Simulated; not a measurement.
**K₂ThMo₃O₁₂ — ⁴¹K NMR of the central transition**

Cell: a diffraction structure from the COD, ions relaxed with PBE at fixed cell.

Space group C2/c (No. 15); a = 17.6490, b = 12.1430, c = 5.3688 Å, β = 105.76°.

| site | Wyckoff | site symmetry | x | y | z |
| --- | --- | --- | --- | --- | --- |
| K | 8f | 1 | 0.6673 | 0.8778 | 0.9229 |
| Th | 4e | 2 | 0.5000 | 0.3716 | 0.2500 |
| Mo7 | 4e | 2 | 0.5000 | 0.1427 | 0.7500 |
| Mo9 | 8f | 1 | 0.8430 | 0.8889 | 0.6017 |
| O13 | 8f | 1 | 0.9257 | 0.9603 | 0.8485 |
| O17 | 8f | 1 | 0.4257 | 0.0601 | 0.5646 |
| O21 | 8f | 1 | 0.7746 | 0.9718 | 0.3884 |
| O25 | 8f | 1 | 0.7929 | 0.7996 | 0.7501 |
| O29 | 8f | 1 | 0.4575 | 0.2271 | 0.9608 |
| O33 | 8f | 1 | 0.6093 | 0.6883 | 0.6013 |

One atom of each set is listed; the run and its k-mesh use a cell of 36 atoms with edges of 10.71, 10.71, 5.37 Å.

The numbers come from a DFT calculation (r2SCAN, plane waves and PAW, scalar-relativistic, 500 eV cutoff, Γ-centred 2×2×4 k-points, Fermi–Dirac smearing 0.02 eV).

⁴¹K has I = 3/2 and Q = 73.40 mb (Pyykkö 2018); at 14.1 T its Larmor frequency is ν₀ = 15.4 MHz. Only the quadrupole interaction is simulated: positions count from each site's isotropic chemical shift, and J coupling is left out, as are shift anisotropy and dipolar coupling, which fast spinning averages.

Q: Give C_Q, η, the quadrupolar product P_Q = |C_Q|(1 + η²/3)^½, the second-order isotropic shift and the breadth of the pattern (fast magic-angle spinning) for each K site.

A: 

```json
{"site": "K", "first shell": "8 O at 2.67–2.93 Å", "C_Q (MHz)": "2.27", "η": "0.67", "P_Q (MHz)": "2.44", "δ_QIS (ppm)": "-626", "breadth (kHz)": "22.2"}
```

δ_QIS = −(ν_Q²/30ν₀²)[I(I+1) − 3/4](1 + η²/3) × 10⁶ ppm with ν_Q = 3|C_Q|/[2I(2I−1)]; it falls as 1/B₀² in ppm, and the breadth as 1/B₀ in kHz.

The broadest static pattern spans 70 kHz. The table holds for spinning faster than that; slower spinning leaves sidebands.

The largest force is 0.5 eV/Å, so the atoms aren't at the calculated equilibrium and relaxing them would move these values.

Run time: the run behind this (36 atoms in its input) took 2.4 min (wall time) on one thread of Intel Xeon 6975P-C (Granite Rapids). Launch command: `dft run input.yaml --threads 1 --pin off --max-ram 3072MiB --backend cpu --events-out ev --progress --plain --runs-dir out`. The host was shared, and the program was a development build.
